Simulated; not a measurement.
Wanted: the native input for a run.

- Task: single point
- Functional: LDA
- Potentials or basis: all-electron LAPW, scalar-relativistic
- Cutoff: 223 eV (chosen from the basis error)
- Basis error allowed: 0.001 eV/atom
- k mesh: 6 × 6 × 6
- Occupations: gaussian, width 0.05 eV
- Spin: collinear spin, random start
- Starting moments: [-0.1, 0.0] μB
- Hubbard terms: Ti d U = 2 eV

Crystal: TiS.

```
Ti S
1.0
     0.00000    2.96096    2.96096
     2.96096    0.00000    2.96096
     2.96096    2.96096    0.00000
Ti S
1 1
Cartesian
  0.0000 0.0000 0.0000
  1.4805 1.4805 1.4805
```

The cell comes from a database or a generator and needn't be the stable form of this composition.

These files were run (other wordings do the same):

input.yaml

```yaml
crystal:
  lattice:
    - [0.0, 2.96096475, 2.96096475]
    - [2.96096475, 0.0, 2.96096475]
    - [2.96096475, 2.96096475, 0.0]
  atoms:
    - { symbol: Ti, position: [0.0, 0.0, 0.0], spin: -0.1 }
    - { symbol: S, position: [0.25, 0.25, 0.25] }
kpoints:
  mp_grid: { grid: [6, 6, 6] }
scf:
  occupations: { method: gaussian, width: 0.05 }
hamiltonian:
  xc: lda
  pseudopotentials: { kind: all_electron, lapw: { basis_error: 0.001 } }
  hubbard:
    sites: [{ species: Ti, l: d, u_eff: 2 }]
    double_counting: fll
    projectors: ortho-atomic
magnetization:
  spin_polarized: true
output:
  forces: true
  stress: true
  eigenvalues: true
  hubbard: {}
```

Potentials or basis: all-electron LAPW, scalar-relativistic.

The run is started by

```bash
$ dft run input.yaml --threads 1 --pin off --max-ram 3072MiB --backend cpu --events-out ev --progress --plain --runs-dir out
```

It gave:

```
Pressure               : -7.3 GPa
Band gap on the k mesh : 0.19 eV, indirect (least direct gap 0.24 eV)
Net moment             : -2.00 μB per cell
Absolute moment        : 2.11 μB per cell
Site moments           : Ti -1.76; S +0.04 μB
```

Caveat: U is the effective U less J, on atomic orbitals that reach past the spheres.

It took 59 s on 1 thread of Arm Neoverse V2 (shared host), peak memory 0.41 GiB.
